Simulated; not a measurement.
Level of theory: DFT PBE, scalar-relativistic, plane waves, PAW. Cutoff 420 eV, Γ-centred meshes of about 0.25 Å⁻¹ or finer for metals and 0.3 Å⁻¹ for insulators (2π included), Gaussian smearing. No spin polarisation.

Relaxed forms of Tl₃ICl₂:

Cell 1.

```cif
data_structure
_symmetry_space_group_name_H-M 'P3m1'
_symmetry_Int_Tables_number 156
_cell_length_a 4.6124
_cell_length_b 4.6124
_cell_length_c 12.3536
_cell_angle_alpha 90.000
_cell_angle_beta 90.000
_cell_angle_gamma 120.000
_cell_volume 227.61
loop_
_atom_site_label
_atom_site_type_symbol
_atom_site_symmetry_multiplicity
_atom_site_Wyckoff_symbol
_atom_site_fract_x
_atom_site_fract_y
_atom_site_fract_z
_atom_site_occupancy
Tl1 Tl 1 c 0.66667 0.33333 0.28879 1
Tl2 Tl 1 c 0.66667 0.33333 0.66286 1
Tl3 Tl 1 c 0.66667 0.33333 0.97689 1
I1 I 1 b 0.33333 0.66667 0.47672 1
Cl1 Cl 1 a 0.00000 0.00000 0.13552 1
Cl2 Cl 1 b 0.33333 0.66667 0.82272 1
```

Cell 2.

```cif
data_structure
_symmetry_space_group_name_H-M 'P-3m1'
_symmetry_Int_Tables_number 164
_cell_length_a 4.7516
_cell_length_b 4.7516
_cell_length_c 11.6628
_cell_angle_alpha 90.000
_cell_angle_beta 90.000
_cell_angle_gamma 120.000
_cell_volume 228.04
loop_
_atom_site_label
_atom_site_type_symbol
_atom_site_symmetry_multiplicity
_atom_site_Wyckoff_symbol
_atom_site_fract_x
_atom_site_fract_y
_atom_site_fract_z
_atom_site_occupancy
Tl1 Tl 2 d 0.33333 0.66667 0.30970 1
Tl2 Tl 1 a 0.00000 0.00000 0.00000 1
I1 I 1 b 0.00000 0.00000 0.50000 1
Cl1 Cl 2 d 0.33333 0.66667 0.84445 1
```

Cell 3.

```cif
data_structure
_symmetry_space_group_name_H-M 'P4mm'
_symmetry_Int_Tables_number 99
_cell_length_a 4.5692
_cell_length_b 4.5692
_cell_length_c 12.1384
_cell_angle_alpha 90.000
_cell_angle_beta 90.000
_cell_angle_gamma 90.000
_cell_volume 253.42
loop_
_atom_site_label
_atom_site_type_symbol
_atom_site_symmetry_multiplicity
_atom_site_Wyckoff_symbol
_atom_site_fract_x
_atom_site_fract_y
_atom_site_fract_z
_atom_site_occupancy
Tl1 Tl 1 a 0.00000 0.00000 0.61972 1
Tl2 Tl 1 a 0.00000 0.00000 0.29785 1
Tl3 Tl 1 b 0.50000 0.50000 0.88781 1
I1 I 1 b 0.50000 0.50000 0.20368 1
Cl1 Cl 1 a 0.00000 0.00000 0.85987 1
Cl2 Cl 1 b 0.50000 0.50000 0.63107 1
```

Cell 4.

```cif
data_structure
_symmetry_space_group_name_H-M 'P4/mmm'
_symmetry_Int_Tables_number 123
_cell_length_a 4.0392
_cell_length_b 4.0392
_cell_length_c 12.0603
_cell_angle_alpha 90.000
_cell_angle_beta 90.000
_cell_angle_gamma 90.000
_cell_volume 196.77
loop_
_atom_site_label
_atom_site_type_symbol
_atom_site_symmetry_multiplicity
_atom_site_Wyckoff_symbol
_atom_site_fract_x
_atom_site_fract_y
_atom_site_fract_z
_atom_site_occupancy
Tl1 Tl 2 h 0.50000 0.50000 0.18537 1
Tl2 Tl 1 d 0.50000 0.50000 0.50000 1
I1 I 1 a 0.00000 0.00000 0.00000 1
Cl1 Cl 2 g 0.00000 0.00000 0.34164 1
```

Their energies and Kohn–Sham gaps, in order of energy:

| row | ΔE (meV/atom) | gap on mesh (eV) |
| --- | --- | --- |
| a | 0 | 2.28 |
| b | 21 | 2.12 |
| c | 44 | 2.51 |
| d | 55 | 1.79 |

Question: Which row belongs to which cell?

Answer: Row a is cell 2, row b is cell 1, row c is cell 3, row d is cell 4. Counting Cl or I atoms around Tl (for each partner element, those within 1.25 times its shortest distance or 1.15 times the sum of covalent radii, where it is the nearest in units of that sum or under 1.3; the shortest distance is added where it is long for a bond; a slash parts the counts of unlike sites): cell 1 (P3m1, 37.9 Å³/atom) has Tl 3 from 3.5 Å/6 from 3.3 Å; cell 2 (P-3m1, 38.0 Å³/atom) has Tl 3 from 3.5 Å/6 from 3.3 Å; cell 3 (P4mm, 42.2 Å³/atom) has Tl 4 from 3.4 Å/5 from 2.9 Å/5 from 3.1 Å; cell 4 (P4/mmm, 32.8 Å³/atom) has Tl 4 from 3.6 Å/8 from 3.4 Å.

Gaps are read on each cell's k mesh and can be smaller between its points; Kohn–Sham gaps at this level usually fall short of measured ones. The missing spin–orbit coupling can work the other way here. Weakly bound directions are ill-defined at this level, which has no dispersion term (P4mm), and this can change margins and order among such cells. These runs have no spin–orbit coupling, which can matter for I and Tl. With atoms moved at random, cell 1 and cell 2 came back. Cell 3 and cell 4 had no clear such test and can be saddle points.

Wall time of the runs, where recorded: PBE cell relaxation (4 runs, 6 atoms), 63 s to 6.3 min each on one thread; PBE phonon run, 14 min on 3 threads. They ran on Intel Xeon at 2.5 GHz (Skylake/Cascade Lake). Launch command of the longest: `dft run input.yaml --threads 3 --pin off --max-ram 7680MiB --backend cpu --events-out ev --progress --plain --runs-dir out`. This isn't a like-for-like benchmark. The hosts were shared, and the program was a development build.
